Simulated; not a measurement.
This run works on a generated trial structure, not on a known crystal.

Input and command of a plane-wave DFT calculation:

```yaml
crystal:
  lattice:
    - [4.1632903, 0.0, 0.0]
    - [-2.08164515, 3.60551516, 0.0]
    - [0.0, 0.0, 13.73964788]
  atoms:
    - { symbol: Zn, position: [0.33333333, 0.66666667, 0.50051752] }
    - { symbol: Zn, position: [0.66666667, 0.33333333, 0.25051752] }
    - { symbol: Zn, position: [0.66666667, 0.33333333, 0.75051752] }
    - { symbol: Cd, position: [0.33333333, 0.66666667, 0.00051752] }
    - { symbol: Te, position: [0.33333333, 0.66666667, 0.18698248] }
    - { symbol: Te, position: [0.33333333, 0.66666667, 0.68698248] }
    - { symbol: Te, position: [0.66666667, 0.33333333, 0.43698248] }
    - { symbol: Te, position: [0.66666667, 0.33333333, 0.93698248] }
basis:
  ecutwfc: 420
kpoints:
  mp_grid: { grid: [6, 6, 2] }
hamiltonian:
  xc: pbe
scf:
  occupations: { method: gaussian, width: 0.1 }
  lower_state_search: "off"
output:
  forces: true
  stress: true
  eigenvalues: true
relax:
  adjacent_minimum: "off"
  f_tol: 0.04
  max_steps: 70
  cell: { stress_tol: 0.4 }
```

```bash
dft run input.yaml --threads 1 --pin off --max-ram 2560MiB --backend cpu --events-out ev --progress --plain --runs-dir out
```

Processor: Intel(R) Xeon(R) 6975P-C (Granite Rapids), 1 thread, on a host shared with other jobs.

Problem. How long does it run, and how much memory does it take?

Solution. About 78 s, peak memory 0.62 GiB. It solves 72 bands at 14 k points (after reduction by symmetry) with about 4915 plane waves (on the last cell), in 37 SCF iterations over 5 ionic steps.
